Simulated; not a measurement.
Suppose Cs₂MnS₂ takes space group P-3m1 (No. 164), with Cs on 2d; Mn on 1b; S on 2c.

Computed with DFT PBE, scalar-relativistic, plane waves, PAW. Cutoff 420 eV, Γ-centred mesh, Gaussian smearing, collinear spin.

Formation energies are uncorrected and refer to the elements' standard structures at the same level.

Q: Predict the relaxed structure.

A:

Space group P-3m1 (No. 164). a = 5.831 Å, b = 5.831 Å, c = 9.828 Å, α = 90.00°, β = 90.00°, γ = 120.00°
```csv
atom,site,symmetry,x,y,z
Cs,2d,3m.,0.3333,0.6667,0.7864
Mn,1b,-3m.,0.0000,0.0000,0.5000
S,2c,3m.,0.0000,0.0000,0.7242
```

Cs has 3 S at 3.42 Å; Mn has 2 S at 2.20 Å; S is surrounded by 1 Mn at 2.20 Å and 3 Cs at 3.42 Å. Another local minimum with the same sites may exist.

Q: And its energy and gap?

A: The energy over the elements is −0.685 eV/atom, the gap on the 6×6×4 mesh of the 5-atom cell is 0.65 eV and the net moment per atom is 1.00 μB. The moment by site is Mn 3.8 μB.

The last run used collinear spin and Gaussian smearing of 0.02 eV. Kohn–Sham gaps at this level usually fall short of measured ones. No Hubbard U is applied to the 3d shell of Mn. The reference form of S is held partly by dispersion forces, which this level lacks. The magnetic state reached may not be the lowest. Symmetry constrained the relaxation, so the result can be a saddle point. Another cell of the same search, in I4/mmm, lies 73 meV/atom lower, so this cell isn't the stable form at this level. Site moments count only spheres around the atoms; the net moment includes the space between them.

Cost: 4 of the runs behind this (PBE cell relaxation; inputs of 5 atoms) took 82 s to 3.4 min of wall time each, on one thread of Arm Neoverse V1. Launch command: `dft run input.yaml --threads 1 --pin off --max-ram 2560MiB --backend cpu --events-out ev --progress --plain --runs-dir out`. The hosts were shared with other jobs. The program was a development build.
